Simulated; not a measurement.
This is a band-structure calculation with the program on a MoTe2 bilayer, stacking AB; the level of theory is PBE. The geometry is the r2SCAN+rVV10 minimum.

Input (YAML):
```yaml
crystal:
  lattice:
    - [3.5422004943, 0.0, 0.0]
    - [-1.7711002472, 3.0676356134, 0.0]
    - [0.0, 0.0, 45.5343651168]
  atoms:
    - { symbol: Mo, position: [0.3333333333, 0.6666666667, 0.2291687158] }
    - { symbol: Te, position: [0.6666666667, 0.3333333333, 0.26855716] }
    - { symbol: Te, position: [0.6666666667, 0.3333333333, 0.1897783289] }
    - { symbol: Mo, position: [0.6666666667, 0.3333333333, 0.3857739476] }
    - { symbol: Te, position: [0.0, 0.0, 0.4251340038] }
    - { symbol: Te, position: [0.0, 0.0, 0.3463483843] }
  periodic: [true, true, false]
kpoints:
  mp_grid: { grid: [12, 12, 1] }
  band_path:
    path:
      - [0, 0, 0]
      - [0.5, 0, 0]
      - [0.3333333333333, 0.3333333333333, 0]
      - [0, 0, 0]
    npoints: 10
hamiltonian:
  xc: pbe
scf:
  occupations: { method: fermi_dirac, width: 0.02 }
  n_extra_bands: 5
output:
  forces: true
  stress: true
  eigenvalues: true
```

Run as `dft run input.yaml --threads 4 --pin off --max-ram 5529MiB --backend cpu --events-out ev --progress --plain --runs-dir out`. Wall time 26 s on 4 threads of Arm Neoverse V2 (shared host); peak host memory 1.2 GiB.

The output, standing remarks left out:
```
scf.n_extra_bands = 5 over 46 filled bands (N_el = 92.0): the run solves 51 bands
Functional definition: PBE
Crystal: 6 atoms, lattice volume = 494.785 Å³
Basis set: ecut = 420 eV, 9615 PW (Γ)
Symmetry: 6 space group operations
Space group: P3m1 (ITA 156)
k-points: 19 of 144 (time reversal used)
preconditioner: auto → Resta (q_TF=auto, 2.061 Å⁻¹)  ε∞=3.6  [insulator: Δε(μ)=0.998 eV  σ=0.020 eV  ℏωp=10.0 eV]
Free energy (F): -37833.436456 eV
Fermi energy:    -4.336917 eV
--- Per-component energies (eV) ---
  E_band       = -2723.972734
  E_kinetic    = 1608.005007
  E_local      = -493349.447244
  E_nonlocal   = -952.633985
  E_hartree    = 246328.247143
  E_xc         = -865.106963
  E_vxc        = -875.976739
  E_paw        = -25053.957235
  E_vpaw       = -1810.462788
  E_ewald      = 234451.457426
--- Forces (eV/Å), atoms counted from 1 ---
  atom   1  Mo      0.00000      0.00000    -0.01021
  atom   2  Te      0.00000      0.00000      0.19428
  atom   3  Te      0.00000      0.00000    -0.26622
  atom   4  Mo      0.00000      0.00000      0.01111
  atom   5  Te      0.00000      0.00000      0.26589
  atom   6  Te      0.00000      0.00000    -0.19488
--- 2D stress c σ (N/m, compression-positive) ---
        2.067009       0.000000       0.000000
        0.000000       2.067009       0.000000
        0.000000       0.000000       0.000000
  P = ½ c Tr σ = 2.0670 N/m
--- Band table (eV; the first three rows and the last of 19) ---
  k-point 0: bands = […, -5.8111, -5.8111, -5.7621, -5.7621, -5.4623, -4.8487, -1.8535 (-1.8535°), -1.8535 (-1.8535°), -1.7643, -1.7643, …]
  k-point 1: bands = […, -5.9390, -5.8891, -5.7876, -5.5860, -5.4391, -4.8760, -2.2258, -2.1531, -2.0583, -1.9810, …]
  k-point 2: bands = […, -6.2422, -6.2001, -5.9085, -5.5713, -5.4819, -5.1087, -2.9443, -2.7933, -2.6987, -2.5112, …]
  k-point 18: bands = […, -7.7997, -7.6728, -6.6629, -6.5809, -4.9254, -4.8673, -3.8328, -3.7883, -3.0330, -3.0030, …]
```

The rows of the band table are 0: (0, 0, 0) = Γ, 1: (0, 0.083, 0), 2: (0, 1/6, 0), 18: (1/3, 1/3, 0) = K.

Levels along the path, in eV from the valence top (v1 is the last filled band, c1 the first empty one):
```
point  distance (1/Å)     v1    c1
    Γ            0.00   0.00  3.00
    ·            0.20  -0.05  2.51
    ·            0.41  -0.43  1.63
    ·            0.61  -0.86  1.31
    ·            0.82  -0.47  1.45
    M            1.02  -0.31  1.34
    ·            1.14  -0.28  1.37
    ·            1.26  -0.23  1.36
    ·            1.38  -0.17  1.25
    ·            1.50  -0.08  1.10
    K            1.62  -0.02  1.02
    ·            1.85  -0.26  1.24
    ·            2.09  -0.49  1.08
    ·            2.32  -0.45  1.45
    ·            2.56  -0.07  2.39
    Γ            2.80   0.00  3.00
```

The PBE gap is indirect, 1.02 eV (Γ to K), below the direct gap of 1.03 eV at K. Least and direct gap differ so little that the kind isn't settled. Edges are sought over the mesh and the listed points. With the atoms held, the mean in-plane stress is +2.07 N/m (compression positive). The largest force is 0.27 eV/Å.

Note: simulated data, non-magnetic, for a generated structure that need not be the stable one.

Spin-orbit coupling is left out, which matters wherever the heavy atoms make up the band edges.
